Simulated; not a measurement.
**Si2W: from a trial structure to a relaxed crystal**

The calculation used DFT PBE, scalar-relativistic, plane waves, PAW. Cutoff 420 eV, Γ-centred k mesh, Gaussian smearing, no spin polarisation in the final step.

Si2W was placed on the Fe2P structure type (P-62m, No. 189), with W in place of P, Si in place of Fe, at a guessed volume.

```xyz
9
Lattice="6.0882 0.0000 0.0000 -3.0441 5.2725 0.0000 0.0000 0.0000 3.5605" Properties=species:S:1:pos:R:3 pbc="T T T"
Si    1.5586    0.0000    0.0000
Si    2.2648    3.9227    0.0000
Si   -0.7793    1.3498    0.0000
Si    3.5860    0.0000    1.7803
Si    1.2511    2.1670    1.7803
Si   -1.7930    3.1055    1.7803
W     0.0000    3.5150    0.0000
W     3.0441    1.7575    0.0000
W     0.0000    0.0000    1.7803
```

Cell and atoms relax at zero pressure; the relaxation can't lower the symmetry of the start. After a coarse first stage the cell is made exact in the group found at 0.06 Å.

Formation energies are uncorrected and refer to the elements' standard structures at the same level.

**Question.** Describe the relaxed structure.

**Answer.** It keeps P-62m (No. 189). The result has the Fe2P structure. Conventional cell: a = 7.016 Å, c = 3.137 Å. Si on Wyckoff site f (3 atoms of the primitive cell) is coordinated by 4 W at 2.50–2.56 Å and 4 Si at 2.82 Å (next Si at 2.93 Å); around Si on Wyckoff site g (3 atoms of the primitive cell) lie 5 W at 2.60–2.72 Å, 6 Si at 2.82–2.93 Å and 2 Si at 3.14 Å; W on Wyckoff site c (2 atoms of the primitive cell) has 3 Si at 2.56 Å, 6 Si at 2.72 Å and 2 W at 3.14 Å; W on Wyckoff site b (1 atom of the primitive cell) is coordinated by 9 Si at 2.50–2.60 Å and 2 W at 3.14 Å.

Space group P-62m (No. 189). a = 7.016 Å, b = 7.016 Å, c = 3.137 Å, α = 90.00°, β = 90.00°, γ = 120.00°
```
atom site symmetry x y z
  Si    3f m2m  0.2769  0.0000  0.0000
  Si    3g m2m  0.6292  0.0000  0.5000
   W    2c      -6..  0.3333  0.6667  0.0000
   W    1b      -62m  0.0000  0.0000  0.5000
```

**Question.** What are its volume, energy, density and gap?

**Answer.** The volume per atom is 14.86 Å³. The density is 8.94 g/cm³, the energy over the elements is 0.12 eV/atom and the gap on the 6×6×12 mesh is 0 eV (a metal).

The final run used a 6×6×12 mesh on its 9-atom cell and 0.10 eV smearing. For metals, differences of a few meV/atom aren't resolved. Spin–orbit coupling is left out. Symmetry constrained the relaxation, so the result can be a saddle point.

Cost: 3 runs of about 2.3 core-minutes in all, on Intel Xeon Platinum 8488C (Sapphire Rapids) (shared hosts).